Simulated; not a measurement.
**Structure search for Hf4Cl3**

Computed with DFT PBE, scalar-relativistic, plane waves, PAW. Settings: cutoff 420 eV, Γ-centred meshes spaced at most about 0.3 Å⁻¹, and about 0.25 Å⁻¹ or finer for metals (2π included), Gaussian smearing. No spin polarisation.

Formation energies are uncorrected and refer to the elements' standard structures at the same level (Cl₂ as a molecule).

Temperature and zero-point effects are left out. Larger cells and other orderings weren't all tried, so the list isn't exhaustive. Weakly bound directions are ill-defined at this level, which has no dispersion term (P-3m1 at 24.4 Å³/atom, P-3m1 at 24.2 Å³/atom, P-3m1 at 23.0 Å³/atom), and this can change margins and order among such cells. Spin–orbit coupling, which can matter for Hf, is left out. In P-3m1 at 23.0 Å³/atom an odd number of electrons in the primitive cell allows no gap without spin; a larger cell or a magnetic state could open one. A magnetic state wasn't ruled out in cells without spin, among them P-3m1 at 23.0 Å³/atom.

Invented guesses were relaxed alike, and ends that match in structure were merged. ΔE counts from the first row. Coordination counts Cl atoms around Hf (those within 1.25 times the shortest such distance or 1.15 times the sum of covalent radii; a plus sign parts nearer from farther groups; the shortest distance is added where it is long for a bond; a slash parts the counts of unlike sites). The ends were matched against large subsets of the Crystallography Open Database and the Materials Project, so a missing match doesn't prove that a structure is unreported.

```
#                         reached from  type and space group  atoms  Å³/atom         coordination  ΔE (meV/atom)  gap on mesh (eV)  in databases
1  a cell proposed by chemical analogy       P-3m1 (No. 164)     14     24.4  Hf 3/3+3 from 4.6 Å              0              0.00      no match
2  a cell proposed by chemical analogy       P-3m1 (No. 164)     14     24.2  Hf 3/6+6 from 4.6 Å             11              0.00      no match
3  a cell proposed by chemical analogy       P-3m1 (No. 164)      7     23.0                 Hf 3            182              0.00      no match
```

The lowest: Space group P-3m1 (No. 164), trigonal, a = 3.356 Å, c = 35.048 Å. Hf on its first site is surrounded by 3 Cl at 2.63 Å, 3 Hf at 3.06 Å and 6 Hf at 3.36 Å; Hf on its second site has 12 Hf at 3.06–3.36 Å; around Hf on its third site lie 3 Cl at 2.62 Å, 3 Hf at 3.02 Å and 6 Hf at 3.36 Å; around Hf on its fourth site lie 3 Cl at 2.62 Å, 3 Hf at 3.02 Å and 6 Hf at 3.36 Å; Cl on its first site is surrounded by 3 Hf at 2.63 Å; 2 more sites not described. Its energy over the elements is −1.07 eV/atom. Whether it is stable depends on the other phases of the system, which aren't compared here. An observed structure of this formula, if there is one, may be missing.

```yaml
crystal:
  lattice:
    - [3.35623, 0.00000, 0.00000]
    - [-1.67811, 2.90658, 0.00000]
    - [0.00000, 0.00000, 35.04804]
  atoms:
    - { symbol: Hf, position: [0.66667, 0.33333, 0.10437] }
    - { symbol: Hf, position: [0.33333, 0.66667, 0.89563] }
    - { symbol: Hf, position: [0.33333, 0.66667, 0.03669] }
    - { symbol: Hf, position: [0.66667, 0.33333, 0.96330] }
    - { symbol: Hf, position: [0.33333, 0.66667, 0.67592] }
    - { symbol: Hf, position: [0.00000, 0.00000, 0.60986] }
    - { symbol: Hf, position: [0.66667, 0.33333, 0.32408] }
    - { symbol: Hf, position: [0.00000, 0.00000, 0.39014] }
    - { symbol: Cl, position: [0.00000, 0.00000, 0.15512] }
    - { symbol: Cl, position: [0.00000, 0.00000, 0.84488] }
    - { symbol: Cl, position: [0.66667, 0.33333, 0.72628] }
    - { symbol: Cl, position: [0.66667, 0.33333, 0.55942] }
    - { symbol: Cl, position: [0.33333, 0.66667, 0.27372] }
    - { symbol: Cl, position: [0.33333, 0.66667, 0.44058] }
```

The second: Space group P-3m1 (No. 164), trigonal, a = 3.343 Å, c = 35.036 Å. Hf on its first site has 3 Cl at 2.63 Å, 3 Hf at 3.10 Å and 6 Hf at 3.34 Å; around Hf on its second site lie 3 Cl at 2.62 Å, 3 Hf at 3.10 Å and 6 Hf at 3.34 Å; Hf on its third site is surrounded by 6 Hf at 3.10 Å and 6 Hf at 3.34 Å; Cl on its first site has 3 Hf at 2.63 Å; 3 more sites not described. Counting Cl atoms around Hf, the first has Hf 3/3+3 from 4.6 Å and the second has Hf 3/6+6 from 4.6 Å. Cells relaxed within their symmetry can be saddle points.

```cif
data_structure
_symmetry_space_group_name_H-M 'P-3m1'
_symmetry_Int_Tables_number 164
_cell_length_a 3.3432
_cell_length_b 3.3432
_cell_length_c 35.0365
_cell_angle_alpha 90.000
_cell_angle_beta 90.000
_cell_angle_gamma 120.000
_cell_volume 339.14
loop_
_atom_site_label
_atom_site_type_symbol
_atom_site_symmetry_multiplicity
_atom_site_Wyckoff_symbol
_atom_site_fract_x
_atom_site_fract_y
_atom_site_fract_z
_atom_site_occupancy
Hf1 Hf 2 d 0.33333 0.66667 0.74847 1
Hf2 Hf 2 d 0.33333 0.66667 0.60996 1
Hf3 Hf 2 c 0.00000 0.00000 0.67923 1
Hf4 Hf 2 d 0.66667 0.33333 0.96687 1
Cl1 Cl 2 d 0.66667 0.33333 0.79927 1
Cl2 Cl 2 d 0.66667 0.33333 0.55927 1
Cl3 Cl 2 c 0.00000 0.00000 0.91635 1
```

Some structure types and database cells were kept out of the candidates from the start, so a known form may be missing.
